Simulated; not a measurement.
Level of theory: DFT PBE, scalar-relativistic, plane waves, PAW. Settings: cutoff 420 eV, Γ-centred meshes spaced at most about 0.3 Å⁻¹, and about 0.25 Å⁻¹ or finer for metals (2π included), Gaussian smearing. No spin polarisation.

Each guess is relaxed in cell and atoms at zero pressure, on a coarse mesh first where it starts far from rest and then on a converged one. The steps can't lower the symmetry of the start, but it can rise. Energies are static (0 K, no zero-point motion).

Two unrelaxed guesses for ScSiTe3:

A.

Space group Pm-3m (No. 221). a = 5.033 Å, b = 5.033 Å, c = 5.033 Å, α = 90.00°, β = 90.00°, γ = 90.00°
```csv
atom,site,symmetry,x,y,z
Sc,1a,m-3m,0.0000,0.0000,0.0000
Si,1b,m-3m,0.5000,0.5000,0.5000
Te,3c,4/mm.m,0.0000,0.5000,0.5000
```

B.

Space group P4mm (No. 99). a = 4.693 Å, b = 4.693 Å, c = 6.179 Å, α = 90.00°, β = 90.00°, γ = 90.00°
| atom | site | symmetry | x | y | z |
| --- | --- | --- | --- | --- | --- |
| Sc | 1b | 4mm | 0.5000 | 0.5000 | 0.6952 |
| Si | 1a | 4mm | 0.0000 | 0.0000 | 0.9733 |
| Te | 2c | 2mm. | 0.5000 | 0.0000 | 0.1953 |
| Te | 1a | 4mm | 0.0000 | 0.0000 | 0.5491 |

**Question.** Where do they end, and which end is lower?

**Answer.** B ends lower, by 0.30 eV/atom. A: Pm-3m at 25.5 Å³/atom → Pm-3m (cubic perovskite type) at 28.8 Å³/atom; B: P4mm at 27.2 Å³/atom → P4mm at 36.5 Å³/atom. Counting Te atoms around Sc and Si (those within 1.25 times the shortest such distance or 1.15 times the sum of covalent radii; a plus sign parts nearer from farther groups; the shortest distance is added where it is long for a bond), the end of A has Sc 12 from 3.7 Å, Si 6 and the end of B has Sc 4, Si 1+4. End of A. Conventional cell: a = 5.240 Å. Around Sc lie 12 Te at 3.71 Å; around Si lie 6 Te at 2.62 Å; around Te lie 2 Si at 2.62 Å, 4 Sc at 3.71 Å and 8 Te at 3.71 Å. End of B. Conventional cell: a = 5.092 Å, c = 7.038 Å. Around Sc lie 4 Te at 2.98 Å; around Si lie 1 Te at 2.46 Å and 4 Te at 2.70 Å; Te on a site of symmetry 2mm is surrounded by 2 Si at 2.70 Å and 2 Sc at 2.98 Å; 1 more site not described.

Ends held by symmetry can be saddle points. Weakly bound directions are ill-defined at this level, which has no dispersion term (P4mm), and this can change margins and order among such cells. These runs have no spin–orbit coupling, which can matter for Te.
